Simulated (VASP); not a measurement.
A run of VASP 6.6.1:

Contents of INCAR:

```
SYSTEM = InSe
  PREC = Accurate
  ENCUT = 520
  EDIFF = 1E-6
  ISMEAR = 0
  SIGMA = 0.04
  LREAL = .False.
  LASPH = .True.
  NELM = 100
  ALGO = Fast
  ISIF = 2
  LWAVE = .False.
  LCHARG = .True.
  LDIPOL = .True.
  IDIPOL = 3
  DIPOL = 0.5 0.5 0.361
  GGA = PS
  IVDW = 13
  LELF = .True.
  LVHAR = .True.
  LVACPOTAV = .True.
  NBANDS = 27
```

KPOINTS

```
regular mesh
0
Gamma
  12 12 1
  0 0 0
```

File POSCAR:

```
InSe
1.0
    3.8924619657      0.0000000000      0.0000000000
   -1.9462309829      3.3709709455      0.0000000000
    0.0000000000      0.0000000000     28.7600000000
Se In
2 2
Direct
    0.6666666667      0.3333333333      0.2669931699
    0.6666666667      0.3333333333      0.4555306391
    0.3333333333      0.6666666667      0.3134104460
    0.3333333333      0.6666666667      0.4092084695
```

Potentials or basis: VASP PAW PBE potentials, release 64 (Se, In_d).

The run is started by

```console
$ cat potpaw_PBE.64/Se/POTCAR potpaw_PBE.64/In_d/POTCAR > POTCAR
$ mpirun -np 1 vasp_std > vasp.out
```

Hardware: 1 thread of AMD EPYC 7R43 64-Core Processor (Zen 3), on a shared host.

Problem. How long does it take, and how much memory?

Solution. It took 12 min on 1 thread of AMD EPYC 7R43 64-Core Processor (Zen 3) (shared host), peak memory 0.5 GiB. Counts: scf iterations 28, k points 19.
